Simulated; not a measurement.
Ga2Se3 at a changed volume — ⁶⁹Ga NMR of the central transition

Cell: a COD entry, relaxed with PBE at fixed cell and then changed (volume scaled by 1.06, ions relaxed).

Space group Cc (No. 9); a = 6.7906, b = 11.8785, c = 6.7906 Å, β = 108.12°.

| site | Wyckoff | site symmetry | x | y | z |
| --- | --- | --- | --- | --- | --- |
| Ga1 | 4a | 1 | 0.5309 | 0.2508 | 0.0054 |
| Ga3 | 4a | 1 | 0.4992 | 0.9142 | 0.0020 |
| Se5 | 4a | 1 | 0.6432 | 0.7411 | 0.8913 |
| Se7 | 4a | 1 | 0.6635 | 0.0776 | 0.8853 |
| Se9 | 4a | 1 | 0.1335 | 0.9151 | 0.8636 |

One atom of each set is listed; the run and its k-mesh use a cell of 10 atoms with edges of 6.84, 6.84, 6.79 Å.

Level of theory: DFT, PBE, plane waves and PAW, scalar-relativistic, 420 eV cutoff, Γ-centred 8×8×7 k-points, Fermi–Dirac smearing 0.02 eV.

⁶⁹Ga has I = 3/2 and Q = 171.0 mb (Pyykkö 2018); at 7.05 T its Larmor frequency is ν₀ = 72.2 MHz. Only the quadrupole interaction is simulated: positions count from each site's isotropic chemical shift, and shift anisotropy, dipolar and J coupling are left out.

The Ga sites: Ga1 (2 atoms; 4 Se at 2.37–2.51 Å); Ga3 (2 atoms; 4 Se at 2.37–2.50 Å).

Fitted components of the simulated spectrum:

```json
{"component": "A", "|C_Q| (MHz)": "18.9", "η": "0.35"}
{"component": "B", "|C_Q| (MHz)": "21.1", "η": "0.22"}
```

Task: Which site most likely gives which component?

Result: By the calculation, A is Ga1, B is Ga3. At Ga1 and Ga3 V_zz points along its shortest bond, to Se (within 4°) in each case. Like point charges on the first shell alone (each adding as 1/d³) would give the same order.

The relaxation (3 steps) took 1.8 min of wall time (6.7 min of CPU time) and 2.6 GiB at its peak, on 4 threads of AMD EPYC 9R14 (Zen 4) (x86_64; 16 cores open to the job, memory cap 8.0 GiB, no GPU), a shared host with a load of 0.2 a core.
